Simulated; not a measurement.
**Settings compared: YbGe$_{2}$Ru$_{2}$**

Launch command:

```bash
dft run input.yaml --threads 1 --pin off --max-ram 2560MiB --backend cpu --events-out ev --progress --plain --runs-dir out
```

The input file (plane waves):

```yaml
crystal:
  lattice:
    - [0.000614, 4.199351, -0.089217]
    - [4.178659, 0.000614, 0.02663]
    - [2.058591, 2.203991, -4.894414]
  atoms:
    - { symbol: Ge, position: [0.3416, 0.396774, 0.215775] }
    - { symbol: Ge, position: [0.623971, 0.590522, 0.757104] }
    - { symbol: Yb, position: [0.972425, 0.94098, 0.015145] }
    - { symbol: Ru, position: [0.742177, 0.261016, 0.497723] }
    - { symbol: Ru, position: [0.284026, 0.731959, 0.505168] }
kpoints:
  mp_grid: { grid: [5, 5, 4], shift: [0.5, 0.0, 0.0] }
magnetization:
  spin_polarized: true
scf:
  occupations: { method: gaussian, width: 0.0114 }
hamiltonian:
  pseudopotentials: { kind: paw }
  xc: pbe
  hubbard:
    projectors: all-electron-ortho-atomic
    sites:
      - { species: Ru, l: d, u_eff: 2.73 }
      - { species: Yb, l: f, u_eff: 5.06 }
basis:
  ecutwfc: 420
output:
  forces: true
  stress: true
  eigenvalues: true
```

Origin of the cell: a cell with some sites substituted, so it need not be a known compound.

Output of this run (shortened):

```
Ge: projections on atomic orbitals take those of the free atom [Ar] 3d10 4s2 4p2, of charge +0.00 (hamiltonian.pseudopotentials.projection_atoms); the dataset's partial waves leave at most 1. […]
Yb: projections on atomic orbitals take those of the free atom [Kr 4d10] 4f14 5s2 5p6 5d0 6s2, of charge +0.00 (hamiltonian.pseudopotentials.projection_atoms); the dataset's partial waves lea […]
Ru: projections on atomic orbitals take those of the free atom [Ar 3d10] 4s2 4p6 4d7 5s1, of charge +0.00 (hamiltonian.pseudopotentials.projection_atoms); the dataset's partial waves leave at […]
band count auto-derived: 52 (N_el = 84.0; filled up to band 42; 51 by the electrons, moments and atoms)
Pseudopotentials: kind: paw
Pseudopotential: Ge, paw, valence charge 14, recommended cutoff 420 eV (normal), Ge.paw
Pseudopotential: Yb, paw, valence charge 24, recommended cutoff 420 eV (normal), Yb.paw
Pseudopotential: Ru, paw, valence charge 16, recommended cutoff 420 eV (normal), Ru.paw
Functional definition: PBE
  exchange = pbe_x(kappa = kappa, mu = beta*pi^2/3)
  correlation = pbe_c(beta = beta)
Crystal: 5 atoms, lattice volume = 85.294 Å³
[… 11 lines left out …]
Initial density: superposition of atomic densities (chi_scale 0.1, normalization cell, long waves kept (reshape's long-wave potential 0.00 eV rms))
Functional: x = pbe(κ = 0.804, μ = 0.219515), c = pbe(β = 0.066725)
SCF iter   1: F=—  HF=-34139.370852 eV  Δρ=4.32e-2  dr2=7.79e0  dr2_m=0.00e0  M=0.000 μB ∫|m|=0.000 μB
SCF iter   2: F=—  HF=-34138.372808 eV  Δρ=2.06e-2  dr2=1.43e0  dr2_m=0.00e0  M=0.000 μB ∫|m|=0.000 μB  defer=224
SCF iter   3: F=—  HF=-34134.419378 eV  Δρ=6.40e-2  dr2=1.20e0  dr2_m=2.24e0  M=4.753 μB ∫|m|=4.753 μB  defer=220
SCF iter   4: F=—  HF=-34137.566180 eV  Δρ=4.11e-2  dr2=9.22e-1  dr2_m=9.55e-1  M=1.260 μB ∫|m|=1.345 μB  defer=170
SCF iter   5: F=—  HF=-34137.906683 eV  Δρ=3.07e-2  dr2=1.28e0  dr2_m=4.68e-1  M=1.158 μB ∫|m|=1.245 μB  defer=387
[… 24 lines left out …]
SCF iter  30: F=—  HF=-34138.229428 eV  Δρ=1.57e-5  dr2=1.42e-7  dr2_m=1.21e-7  M=0.139 μB ∫|m|=0.161 μB  defer=436
SCF iter  31: F=—  HF=-34138.229428 eV  Δρ=1.55e-5  dr2=2.69e-7  dr2_m=1.00e-7  M=0.139 μB ∫|m|=0.161 μB
SCF iter  32: F=—  HF=-34138.229428 eV  Δρ=1.31e-5  dr2=3.58e-8  dr2_m=1.17e-7  M=0.139 μB ∫|m|=0.160 μB
SCF iter  33: F=—  HF=-34138.229428 eV  Δρ=1.79e-5  dr2=1.40e-7  dr2_m=1.84e-7  M=0.139 μB ∫|m|=0.160 μB
SCF iter  34: F=-34138.229428 eV  HF=-34138.229428 eV  Δρ=9.73e-6  dr2=1.71e-8  dr2_m=6.54e-8  M=0.139 μB ∫|m|=0.161 μB
SCF 2 converged in 14 iterations: F = -34138.229662 eV  dr2 = 9.23e-10
The result is that of the SCF that stage 1 started: 0.00023 eV lower in free energy than the state whose close was followed first; 34 iterations were spent on what was left
SCF converged after 14 iterations
Magnetization: 0.0981 μB (42.0491 up, 41.9509 down)
Absolute magnetization: 0.1085 μB (∫|ρ↑−ρ↓|, with the PAW one-centre terms)
Spin contamination: 0.0010 ħ² per cell (⟨S²⟩ above its minimum at these occupations)
Per-site moments (μB) at R_I (Å): [(-7.312e-5, 0.922271), (0.000112, 0.922271), (0.003072, 1.201991), (0.027786, 0.942431), (0.044446, 0.971097)]
Free energy (F): -34138.229662 eV
Harris-Foulkes:  -34138.229662 eV  (|F-HF|=1.35e-9)
Internal energy: -34138.229613 eV  (E = F + TS)
E sigma→0 (E₀):  -34138.229638 eV
Entropy (-TS):   -0.000048 eV (-0.010 meV/atom)
Fermi energy:    16.404300 eV
--- Per-component energies (eV) ---
  E_band       = -229.006727
  E_kinetic    = 1624.051151
  E_local      = -12503.000914  (includes V_loc(G=0)·N_el)
  E_nonlocal   = 2088.505094
  E_hartree    = 5195.637974
  E_xc         = -700.719214
  E_vxc        = -818.025998  (∫ρ·V_xc dr)
  E_hubbard    = 5.182351  (on-site DFT+U / exact-exchange correction)
  E_vhub       = -45.495277  (the Hubbard potential's part of the band-sum identity)
  E_paw        = -18323.948986  (= ΣΔE_a)
  E_vpaw       = -966.314664  (= ΣTr[D̂ρ^β])
  E_aug_tail   = 0.000272  (compensation charges beyond the density's cutoff)
  E_ewald      = -11523.937341
  E_smearing   = -0.000048  (= −TS)
[… 4 lines left out …]
  atom   2  Ge     1.558904     1.146858     2.187709
  atom   3  Yb     0.909869    -0.042803     0.542516
  atom   4  Ru    -2.414769    -1.278058     0.264148
  atom   5  Ru     0.883980    -1.661894     0.699940
  max |Σ_I F_I| component: 2.56e-7 eV/Å
--- Stress (GPa, compression-positive) ---
        5.527018      -1.002016      -5.514563
       -1.002016       7.880140       3.575174
       -5.514563       3.575174      17.807074
  P = ⅓ Tr σ = 10.4047 GPa (104.047 kbar)
Occupation matrices written to <dir>
```

The same input was run again with these changes:

1. `kpoints.mp_grid.shift` [0.5, 0.0, 0.0] → [0.5, 0.5, 0.5]; `hamiltonian.pseudopotentials` { kind: paw } → { kind: paw, source: jth }; `scf.occupations.width` 0.0114 → default; `scf.occupations.method` gaussian → tetrahedron_uncorrected
2. `scf.lower_state_search` default → light
3. `accuracy` default → low
4. `kpoints.mp_grid.grid` [5, 5, 4] → [0, 5, 4]; `scf.max_iter` default → 100

| run | end | SCF iterations | P (GPa) | max force component (eV/Å) | moment (μB) | ΔE(σ→0) (meV/atom) |
| --- | --- | --- | --- | --- | --- | --- |
| base | converged | 48 | 10.40 | 3.694 | 0.10 | 0 |
| 1 | converged | 26 | 11.46 | 3.642 | 0.00 | – |
| 2 | cut by time | 48 | – | – | – | – |
| 3 | cut by time | 48 | – | – | – | – |
| 4 | input refused | 0 | – | – | – | – |

Energies are compared only where functional, datasets, charge and starting cell are the same.

Caveats of the base run: no spin-orbit coupling, though heavy elements are present; spin is on but no moment was typed; the k mesh is coarse if the cell is a metal.

Run 1: no moments, though an odd count or open d shells may carry them; the cutoff lies below the datasets' advice.

Time of the base run: 12 min on 1 thread of Arm Neoverse V2, on a shared host, peak memory 0.8 GiB, from the program's own first density.
